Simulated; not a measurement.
## H started in the widest void in cubic perovskite SrHfO3, 41 atoms, charge +1

All numbers come from an electronic-structure code (PAW, plane waves, no spin–orbit coupling) at the single k point (¼, ¼, ¼) without its symmetry partners. The atoms were relaxed with PBEsol in a fixed cell; other functionals are single points on those atoms unless said otherwise. The valence top and gap of the host come from its small cell on a dense mesh, with the band extrema sought between the mesh points, lined up by the mean potential, PBEsol gap 3.72 eV, HSE06 gap 5.38 eV. The charge correction uses an assumed dielectric constant of 26.

Cell: a = 8.211 Å, b = 8.211 Å, c = 8.211 Å, α = 90.00°, β = 90.00°, γ = 90.00°.

Nearest atoms after relaxation, from the placed atom (for vacancies from the middle of the vacant sites): O at 1.01 Å, O at 1.83 Å, Sr at 2.29 Å, Sr at 2.36 Å, O at 2.49 Å, O at 2.53 Å, Hf at 2.69 Å, Hf at 2.74 Å.

Chemical potentials μ are those of reference phases of the elements at zero temperature by the same functional (the usual solids, diamond for C, grey Sn, and the molecules H2, N2, O2, F2, Cl2, Br2 and S8).

```csv
functional,E(defect) − E(host) − Σ nμ + q·E_VBM (eV),monopole (eV),alignment (eV),formation energy at E_F = VBM (eV),moment (μB),"wall time, shared host"
PBEsol,-2.98,0.10,-0.16,-3.04,0 (no spin),9 s on NVIDIA GB200 (relaxation)
```

Question: Estimate the formation energy and moment that HSE06 gives on these atoms.

Answer: -3.74 eV at E_F = VBM (-3.68 eV before the monopole term 0.10 eV and the alignment -0.16 eV), moment 0 (no spin).

Question: How does the monopole term follow by hand for this cubic cell?

Answer: q²·α·e²/(4πε₀)/(2εL) with the Madelung constant α = 2.837 and e²/4πε₀ = 14.40 eV·Å: 1 × 2.837 × 14.40 / (2 × 26 × 8.211) = 0.10 eV.

HSE06 one-electron levels near the gap (the ten most localised at most), from the host's valence top, not corrected for the charge's images:

| level (eV) | spin | filling | atoms sharing it | element of the atom with most weight |
| --- | --- | --- | --- | --- |
| -0.25 | both | 2.00 | 16.1 | spread |

All elements are taken at their own reference at once; growth conditions shift these energies, within the limits that competing phases set.

The ideal cubic host may itself distort, and that gain is in these energies.

One k point and a cell of this size can leave errors of several tenths of an eV in such numbers.
